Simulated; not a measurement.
# Relaxation of ZrGeSe, part 2 of 2

The start is ZrGeSe, a structure type of another compound, with these elements put in. Where does it settle when we relax cell and atoms, and what is it like there?

DFT, PBE, spin-orbit coupling, plane waves, PAW. Relaxing cell and atoms. The steps go on from the part before.

## 6. Maps of the fields

Maps in the plane spanned by b and c at height 0.000 along a (axes of the input's cell), one cell: b runs left to right (11 points from zero), c bottom to top (25 points), 90° apart. Near the nuclei they are pseudo-fields.

Valence density. Ten steps from '0' (0.05 e/Å³) to '9' (56.90 e/Å³), finer at the low end (step k begins (100^(k/10) - 1)/99 of the way up):
```
75100000015
22100000012
10000000000
00000000000
00000000000
00000000000
00001111000
00012442100
00014884100
00014884100
00012442100
00001111000
00000000000
00000000000
00000000000
00001221000
00013443100
00024444200
00024444200
00013443100
00001221000
11000000001
22100000012
75100000015
97200000027
```

ELF less spin currents. Ten even steps from '0' (0.03) to '9' (0.85):
```
00332002330
34441001444
66630000366
87410000147
54211221124
22346666432
23688888863
13898668983
14897117984
03797227973
01689779861
00379999730
00148998410
00012332100
00000110000
11015775101
11049999401
21079229701
21179339711
53149999413
87423553247
66741001476
34563113654
00354224530
80343113430
```

Atoms within 0.2 Å of the plane, in fractions of b and c: Ge at (1.00, 0.00), Zr at (0.50, 0.26), Se at (0.50, 0.62).

## 7. Summary of results

This closing draws on all 2 parts.

| quantity | value |
| --- | --- |
| moves | 6 |
| energy gained | 26.1 meV/atom |
| largest move | 0.12 Å (Zr) |
| space group (0.01 Å), before / after | P4/nmm / P4/nmm |
| cell | a = 3.729 Å, b = 3.729 Å, c = 8.412 Å, α = 90.00°, β = 90.00°, γ = 90.00° |
| volume | 19.50 Å³/atom (+0.7 %) |
| pressure at the end | 0.01 GPa |
| formation energy (elements from separate runs) | -1.04 eV/atom |
| character | metal |
| density of states, mean within 0.25 eV of the Fermi level | 2.2 per eV per cell |
| Bader charges | Ge -0.56, Zr +1.61, Se -1.04 e |
| moments | none |

In words: The volume grew by 0.7 %, and the largest move of an atom is 0.12 Å apart from the change of the cell; the energy fell by 26.1 meV per atom. With 16 symmetry operations imposed, the end may be a saddle point towards distortions that break them. It is a metal; within 0.25 eV of the Fermi level the density of states averages 2.2 per eV per cell, mostly Zr d (66 %) and Ge p (15 %). The state carries no moments. No starting moment was given, so this is set by the input, not found. By Bader's partition Zr gives up most (+1.61 e) and Se takes most (-1.04 e).

Caveats: the k mesh is coarse for a cell without a gap.

The run behind this (6 atoms in its input) took 3 min (wall time) on 2 threads (processor not recorded). The command was `dft run input.yaml --threads 2 --pin off --max-ram 3584MiB --backend cpu --events-out ev --progress --plain --runs-dir out`. The program was a development build.
